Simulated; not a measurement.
All numbers below come from DFT PBE, scalar-relativistic, plane waves, PAW. Settings: cutoff 420 eV, Γ-centred meshes spaced at most about 0.3 Å⁻¹, and about 0.25 Å⁻¹ or finer for metals (2π included), Gaussian smearing. No spin polarisation in the final relaxations.

All energies are static (0 K, no zero-point motion).

Two forms of LiSb₂ were relaxed alike.

A.

```cif
data_structure
_symmetry_space_group_name_H-M 'I4/mmm'
_symmetry_Int_Tables_number 139
_cell_length_a 4.0956
_cell_length_b 4.0956
_cell_length_c 9.6964
_cell_angle_alpha 90.000
_cell_angle_beta 90.000
_cell_angle_gamma 90.000
_cell_volume 162.64
loop_
_atom_site_label
_atom_site_type_symbol
_atom_site_symmetry_multiplicity
_atom_site_Wyckoff_symbol
_atom_site_fract_x
_atom_site_fract_y
_atom_site_fract_z
_atom_site_occupancy
Li1 Li 2 b 0.50000 0.50000 0.00000 1
Sb1 Sb 4 e 0.00000 0.00000 0.19737 1
```

B.

```cif
data_structure
_symmetry_space_group_name_H-M 'P6/mmm'
_symmetry_Int_Tables_number 191
_cell_length_a 5.3405
_cell_length_b 5.3405
_cell_length_c 3.1631
_cell_angle_alpha 90.000
_cell_angle_beta 90.000
_cell_angle_gamma 120.000
_cell_volume 78.13
loop_
_atom_site_label
_atom_site_type_symbol
_atom_site_symmetry_multiplicity
_atom_site_Wyckoff_symbol
_atom_site_fract_x
_atom_site_fract_y
_atom_site_fract_z
_atom_site_occupancy
Li1 Li 1 a 0.00000 0.00000 0.00000 1
Sb1 Sb 2 d 0.33333 0.66667 0.50000 1
```

Problem. Which form is favoured at zero pressure, and by what margin per atom?

Solution. A is lower, by 16 meV/atom. A has the MoSi2 (C11b) type, space group I4/mmm (No. 139), 27.1 Å³/atom and no gap on its mesh; B has space group P6/mmm (No. 191), 26.0 Å³/atom and no gap. Counting Sb atoms around Li (those within 1.25 times the shortest such distance or 1.15 times the sum of covalent radii; a plus sign parts nearer from farther groups; the shortest distance is added where it is long for a bond), A has Li 2+8 and B has Li 12 from 3.5 Å. The lower one is the more open, so pressure narrows the difference. In A, Li is surrounded by 2 Sb at 2.93 Å and 8 Sb at 3.47 Å; Sb has 1 Li at 2.93 Å and 4 Sb at 3.07 Å. In B, Li has 2 Li at 3.16 Å and 12 Sb at 3.47 Å; around Sb lie 5 Sb at 3.08–3.16 Å and 6 Li at 3.47 Å. Both come from invented guesses. A third cell relaxed alike, in I4/mcm, lies 5 meV/atom below the lower of the two.

These runs have no spin–orbit coupling, which can matter for Sb. Cells relaxed within their symmetry can be saddle points.

Timing: 3 of the runs behind this (PBE cell relaxation; inputs of 3 to 6 atoms) needed 55 s to 3.3 min of wall time each, on one thread of Arm Neoverse V1. Launch command: `dft run input.yaml --threads 1 --pin off --max-ram 2560MiB --backend cpu --events-out ev --progress --plain --runs-dir out`. The hosts were shared, so the times are rough. The program was a development build.
